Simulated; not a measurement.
## Ti₂O: from a trial structure to a relaxed crystal

All numbers below come from an electronic-structure code, DFT PBE, scalar-relativistic, plane waves, PAW. Cutoff 420 eV, Γ-centred k mesh, Gaussian smearing, no spin polarisation in the final step.

A relaxed cell is given with its space group left out.

```
Ti O
1.0
     4.98122    0.00000    0.00000
     0.00000    4.98122    0.00000
     0.00000    0.00000    3.00137
Ti O
4 2
Direct
  0.28906 0.28906 0.00000
  0.21094 0.78906 0.50000
  0.71094 0.71094 0.00000
  0.78906 0.21094 0.50000
  0.00000 0.00000 0.00000
  0.50000 0.50000 0.50000
```

Formation energies are uncorrected and refer to the elements' standard structures at the same level (O₂ as a molecule).

Q: What space group does it have?

A: P4_2/mnm (No. 136). Conventional cell: a = 4.981 Å, c = 3.001 Å. Ti is coordinated by 3 O at 2.04–2.11 Å; O has 6 Ti at 2.04–2.11 Å.

Q: What is its formation energy per atom?

A: -1.78 eV/atom.

Q: Is it a metal?

A: Yes, bands cross the Fermi level on the 8×8×12 mesh.

The final run used a 8×8×12 mesh on its 6-atom cell and 0.10 eV smearing. The k mesh leaves about 4 meV/atom of noise in metals. The cell came from a trial start, so Ti₂O may not exist in this structure.

Cost: 3 runs of about 2.4 core-minutes in all, on Arm Neoverse V2 (shared hosts).